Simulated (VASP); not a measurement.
MoBr3:

```xyz
8
Lattice="3.2500 1.8764 6.3000 -3.2500 1.8764 6.3000 0.0000 -3.7528 6.3000" Properties=species:S:1:pos:R:3 pbc="T T T"
Mo    0.0000    0.0000   15.7494
Mo    0.0000    0.0000    3.1506
Br   -1.0887   -1.8670    7.8309
Br   -1.0725    1.8764    7.8309
Br    2.1612   -0.0094    7.8309
Br    1.0888    1.8670   11.0691
Br    1.0725   -1.8764   11.0691
Br   -2.1612    0.0094   11.0691
```

The cell was built by a generator and needn't be a form met in nature.

```yaml
Program: VASP 6.6.1
Task: relaxation of cell and atoms
Functional: PBE
Potentials_or_basis: VASP PAW PBE potentials, release 64 (Mo_sv, Br)
Cutoff: 520 eV
k_mesh: 3 × 3 × 3
Occupations: gaussian, width 0.15 eV
Spin: no spin polarisation
```

At the start: pressure -6.5 GPa; volume 28.81 Å³/atom.

Where does the relaxation end?

Over 22 steps the energy falls by 131.5 meV/atom and the volume is 27.36 Å³/atom (-5.0 %); space group R-3 (No. 148, to 0.05 Å).

The path:
```tsv
step	energy change (eV)	largest force (eV/Å)	pressure (GPa)	volume (Å³)
1	0.0000	1.1156	-6.46	230.51
2	-0.5008	0.9700	5.42	193.84
3	-0.7193	0.2789	0.05	205.48
4	-0.7192	0.2880	0.29	204.99
5	-0.8012	0.2882	0.38	204.18
6	-0.9384	0.2330	0.76	201.27
7	-0.9394	0.2350	0.90	200.67
8	-0.9658	0.3760	-0.92	206.80
9	-0.9670	0.3359	-0.70	205.68
10	-0.9953	0.2437	-0.31	206.58
11	-1.0122	0.1552	0.41	208.57
12	-1.0136	0.1117	0.06	208.00
13	-1.0199	0.0765	0.37	208.43
14	-1.0291	0.0884	0.73	209.72
15	-1.0320	0.0997	0.66	210.46
16	-1.0378	0.1387	0.22	212.70
17	-1.0366	0.2125	-0.53	217.19
18	-1.0393	0.1702	-0.12	214.69
19	-1.0413	0.1457	-0.06	215.10
20	-1.0459	0.0951	-0.13	216.32
21	-1.0499	0.0915	-0.07	218.76
22	-1.0523	0.0727	0.09	218.92
```

Final structure:
```
Mo Br
1.0
     3.00651    1.73581    6.99144
    -3.00651    1.73581    6.99144
     0.00000   -3.47161    6.99144
Mo Br
2 6
Direct
  0.83313 0.83313 0.83313
  0.16687 0.16687 0.16687
  0.09932 0.42438 0.74848
  0.42438 0.74848 0.09932
  0.74848 0.09932 0.42438
  0.90068 0.57562 0.25152
  0.57562 0.25152 0.90068
  0.25152 0.90068 0.57562
```

Timing: the PBE cell relaxation behind this (8 atoms in its input) took 13 min of wall time on one MPI rank of Intel Xeon Platinum 8259CL (Skylake/Cascade Lake). Command: `mpirun -np 1 vasp_std > vasp.out`. The host was shared with other jobs.
